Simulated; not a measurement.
# PtSe2: a single-point run

Aim: a sound single-point run of PtSe2. The structure is shown as the input types it. The cell is built on a prototype (fluorite) and needn't be the phase found in nature.

Program: an electronic-structure code. Level of theory: density functional or hybrid calculation with the settings of its input, plane waves (as first typed). These are calculated values, not measurements.

3 further runs of the same task are left out: 1 for a known fault of the program, 2 that didn't finish.

## (1) Starting point

Symmetry: Fm-3m, No. 225, cubic system. The conventional cell has a = 6.262 Å, b = 6.262 Å, c = 6.262 Å, α = 90.00°, β = 90.00°, γ = 90.00°. Around Pt (site symmetry m-3m) lie 8 Se at 2.71 Å. Around Se (site symmetry -43m) lie 4 Pt at 2.71 Å.

As a file:

```
Pt Se
1.0
     0.00000    3.13090    3.13090
     3.13090    0.00000    3.13090
     3.13090    3.13090    0.00000
Pt Se
1 2
Direct
  0.00000 0.00000 0.00000
  0.25000 0.25000 0.25000
  0.75000 0.75000 0.75000
```

## (2) Running it

The input, input.yaml:

```yaml
crystal:
  lattice:
    - [0.0, 3.1308957811, 3.1308957811]
    - [3.1308957811, 0.0, 3.1308957811]
    - [3.1308957811, 3.1308957811, 0.0]
  atoms:
    - { symbol: Pt, position: [0.0, 0.0, 0.0] }
    - { symbol: Se, position: [0.25, 0.25, 0.25] }
    - { symbol: Se, position: [0.75, 0.75, 0.75] }
kpoints:
  mp_grid: { grid: [6, 6, 6] }
hamiltonian:
  xc: pbesol
scf:
  occupations: { method: methfessel_paxton, width: 1.5 }
  n_extra_bands: 4
output:
  forces: true
  stress: true
  eigenvalues: true
```

Run with:

```console
$ dft run input.yaml --threads 4 --pin off --max-ram 3686MiB --backend cpu --events-out ev --progress --plain --runs-dir out
```

Q: Will this input give a usable result? If not, why, and what should change?

The run converged and reported no error. That alone doesn't make the input a sound one.

The suspect setting: scf.occupations.method is methfessel_paxton; scf.occupations.width is 1.5. The width is far wider than usual, so occupations near the Fermi level are blurred and the entropy term grows.

To check: set scf.occupations.method to fermi_dirac and scf.occupations.width to 0.02.

Cost: two timed runs behind this (inputs of 3 atoms) needed 1.8 s of wall time each, on 4 threads (processor not recorded). Among them: PBEsol single point, 1.8 s. The program was a development build.
